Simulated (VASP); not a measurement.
# CuCl (rocksalt), PBEsol relaxation of cell and atoms: the unnamed code's output and VASP's

Start cell

```yaml
crystal:
  lattice:
    - [0.00000, 2.56916, 2.56916]
    - [2.56916, 0.00000, 2.56916]
    - [2.56916, 2.56916, 0.00000]
  atoms:
    - { symbol: Cu, position: [0.00000, 0.00000, 0.00000] }
    - { symbol: Cl, position: [0.50000, 0.50000, 0.50000] }
```

The unnamed code printed

```
basis re-selected at this cell: Δ(F+E_penalty+E_count) = +1.254e-3 eV, ΔP = +0.012 GPa vs the last step (what re-selecting the basis moved, of the pressure what is left beyond the Pulay correction that the steps carried, after the strain that the cell walked since its last selection, with what the two solves' SCF thresholds leave and, on support functions, any second-order correction that the steps lacked; it is no measure of the basis error at this ecutwfc). The dense FFT grid was sized anew with the basis: this SCF ran on 24×24×24 points, the steps before it on 25×25×25, so part of this shift can come from that change (see relax.cell in the input reference). This SCF's stress stands 1.85e-2 GPa from its target on what of the cell is left free (relax.cell.stress_tol is 5.00e-2 GPa) and its largest allowed force component is 5.13e-30 eV/Å (relax.f_tol is 5.00e-3 eV/Å): within both
SCF converged after 6 iterations
Free energy (F): -7650.003376 eV
Harris-Foulkes:  -7650.003376 eV  (|F-HF|=5.46e-12)
Internal energy: -7650.003376 eV  (E = F + TS)
E sigma→0 (E₀):  -7650.003376 eV
Entropy (-TS):   -0.000000 eV (-0.000 meV/atom)
Fermi energy:    10.875461 eV
--- Per-component energies (eV) ---
  E_band       = -436.701714
  E_kinetic    = 462.807585
  E_local      = -5279.244987  (includes V_loc(G=0)·N_el)
  E_nonlocal   = 441.795250
  E_hartree    = 2325.880135
  E_xc         = -192.430410
  E_vxc        = -233.457807  (∫ρ·V_xc dr)
  E_paw        = -2286.326446  (= ΣΔE_a)
  E_vpaw       = -480.362246  (= ΣTr[D̂ρ^β])
  E_aug_tail   = 0.000320  (compensation charges beyond the density's cutoff)
  E_ewald      = -3122.769456
  E_core_change = 0.284634  (= ΣΔE_core)
  E_smearing   = -0.000000  (= −TS)
  E_closure    = -0.000000  (closes the sum)
  Σ components = -7650.003376   (vs F -7650.003376, Δ=0.00e0)
--- Forces (eV/Å), atoms counted from 1 ---
  atom   1  Cu    -0.00000000     0.00000000    -0.00000000
  atom   2  Cl     0.00000000    -0.00000000    -0.00000000
  max |Σ_I F_I| component: 7.36e-30 eV/Å
--- Stress (GPa, compression-positive) ---
        0.018491       0.000000       0.000000
        0.000000       0.018491       0.000000
        0.000000       0.000000       0.018491
  P = ⅓ Tr σ = 0.0185 GPa (0.185 kbar)
--- Relaxed structure (4 steps of the walk, 4 accepted, 1 SCFs on fresh bases) ---
  F+E_penalty+E_count = -7650.00337569 eV   max|allowed force component| = 5.128e-30 eV/Å   (the final SCF, on the basis selected at the relaxed cell)
  cell:  # Å, volume = 31.2941 Å³
    - [7.197213042628129e-34, 2.5011748203237745, 2.5011748203237745]
    - [2.5011748203237745, 1.2356277133608698e-33, 2.5011748203237745]
    - [2.5011748203237745, 2.5011748203237745, 1.2101508578127024e-34]
  atoms:
    - { symbol: Cu, position: [-1.0932154613784525e-35, 4.685209120194218e-36, 2.3426045600960346e-35] }
    - { symbol: Cl, position: [0.49999999999999994, 0.49999999999999994, 0.49999999999999994] }
```

Datasets and cutoffs are each program's own. VASP's cell holds 18 valence electrons and the unnamed code's 26.

**Question.** What does VASP give for the same cell and level of theory?

**Answer.** relaxed cell vector lengths 3.541, 3.541, 3.541 Å; relaxed cell volume 31.40 Å³.

From OUTCAR

```
k-points           NKPTS =     29   k-points in BZ     NKDIM =     29   number of bands    NBANDS=     16

   NELECT =      18.0000    total number of electrons

   dimension x,y,z NGX =    28 NGY =   28 NGZ =   28
   dimension x,y,z NGXF=    56 NGYF=   56 NGZF=   56

  energy-cutoff  :      600.00
  volume of cell :       31.40
      direct lattice vectors                 reciprocal lattice vectors
     0.000000000  2.503943061  2.503943061    -0.199685052  0.199685052  0.199685052
     2.503943061 -0.000000000  2.503943061     0.199685052 -0.199685052  0.199685052
     2.503943061  2.503943061  0.000000000     0.199685052  0.199685052 -0.199685052

 k-points in reciprocal lattice and weights: KPOINTS created by Atomic Simulation Env
   0.00000000  0.00000000  0.00000000       0.002
   0.12500000  0.00000000  0.00000000       0.016
   0.25000000  0.00000000  0.00000000       0.016
   0.37500000  0.00000000  0.00000000       0.016
   0.50000000  0.00000000  0.00000000       0.008
   0.12500000  0.12500000  0.00000000       0.012
   0.25000000  0.12500000  0.00000000       0.047
   0.37500000  0.12500000  0.00000000       0.047
   ...

 E-fermi :   6.4328

 k-point     1 :       0.0000    0.0000    0.0000
  band No.  band energies     occupation
      1     -11.4230      2.00000
      2       2.5036      2.00000
      3       2.5036      2.00000
      4       2.5036      2.00000
      5       4.3240      2.00000
      6       4.3240      2.00000
      7       4.3240      2.00000
      8       4.3657      2.00000
      9       4.3657      2.00000
     10       6.6084      0.00031
     11      15.6047      0.00000
     12      15.6047      0.00000
     13      15.6047      0.00000
     14      18.5716      0.00000
     15      18.8131      0.00000
     16      18.8131      0.00000

 k-point     2 :       0.1250    0.0000    0.0000
  band No.  band energies     occupation
      1     -11.3025      2.00000
      2       1.5486      2.00000
      3       2.1917      2.00000
      4       2.1917      2.00000
      5       4.3900      2.00000
      6       4.3900      2.00000
      7       4.4456      2.00000
      8       4.7323      2.00000
      9       4.7323      2.00000
     10       7.4991      0.00000
     11      14.3965      0.00000
     12      15.4151      0.00000
     13      15.4151      0.00000
     14      17.0629      0.00000
     15      17.0629      0.00000
     16      18.6176      0.00000

 k-point     3 :       0.2500    0.0000    0.0000
  band No.  band energies     occupation
      1     -10.9879      2.00000
      2      -0.0139      2.00000
      3       1.6761      2.00000
      4       1.6761      2.00000
      5       4.5439      2.00000
      6       4.5439      2.00000
      7       4.6111      2.00000
      8       5.4062      2.00000
      9       5.4062      2.00000
     10       8.8714      0.00000
     11      13.0876      0.00000
     12      14.0199      0.00000
     13      14.0199      0.00000
     14      17.4930      0.00000
     15      17.4930      0.00000
     16      18.2689      0.00000

 k-point     4 :       0.3750    0.0000    0.0000
  band No.  band energies     occupation
      1     -10.6307      2.00000
      2      -1.2419      2.00000
      3       1.2997      2.00000
      4       1.2997      2.00000
      5       4.7057      2.00000
      6       4.7057      2.00000
      7       4.8038      2.00000
      8       5.9769      2.00000
      9       5.9769      2.00000
     10       9.2526      0.00000
     11      12.7559      0.00000
     12      12.7559      0.00000
     13      12.9832      0.00000
     14      18.5925      0.00000
     15      18.9201      0.00000
     16      18.9201      0.00000

 k-point     5 :       0.5000    0.0000    0.0000
  band No.  band energies     occupation
      1     -10.4664      2.00000
      2      -1.7110      2.00000
      3       1.1659      2.00000
      4       1.1659      2.00000
      5       4.7751      2.00000
      6       4.7751      2.00000
      7       4.9061      2.00000
      8       6.2086      1.99997
      9       6.2086      1.99997
     10       9.1103      0.00000
     11      12.2746      0.00000
     12      12.2746      0.00000
     13      13.2416      0.00000
     14      19.2779      0.00000
     15      19.9867      0.00000
     16      19.9867      0.00000

 k-point     6 :       0.1250    0.1250    0.0000
  band No.  band energies     occupation
      1     -11.2642      2.00000
      2       1.3313      2.00000
      3       2.1930      2.00000
      4       2.1930      2.00000
      5       4.2490      2.00000
      6       4.3977      2.00000
      7       4.5746      2.00000
      8       4.5746      2.00000
      9       4.7975      2.00000
     10       7.8765      0.00000
     11      14.4975      0.00000
     12      14.8398      0.00000
     13      15.4282      0.00000
     14      15.4282      0.00000
     15      19.0355      0.00000
     16      20.1563      0.00000

 ...

  Total       -0.0027827     -0.0027827     -0.0027827      0.0000000      0.0000000      0.0000000
  in kB       -0.1419947     -0.1419947     -0.1419947      0.0000000      0.0000000      0.0000000
  external PRESSURE =      -0.1419947 kB  Pullay stress =       0.0000000 kB

 POSITION                                       TOTAL-FORCE (eV/Angst)
 -----------------------------------------------------------------------------------
      2.50394      2.50394      0.00000        -0.000000      0.000000      0.000000
      2.50394      2.50394      2.50394         0.000000     -0.000000     -0.000000
 -----------------------------------------------------------------------------------
    total drift:                                0.000000      0.000000      0.000000

  FREE ENERGIE OF THE ION-ELECTRON SYSTEM (eV)
  ---------------------------------------------------
  free  energy   TOTEN  =        -6.7569959230 eV

  energy  without entropy=       -6.7569956518  energy(sigma->0) =       -6.75699579
```

The PBEsol relaxation behind this (2 atoms in its input) took 29 s (wall time) on one MPI rank of Intel Xeon Platinum 8488C. The command was `mpirun -np 1 vasp_std`. The host was shared with other jobs.
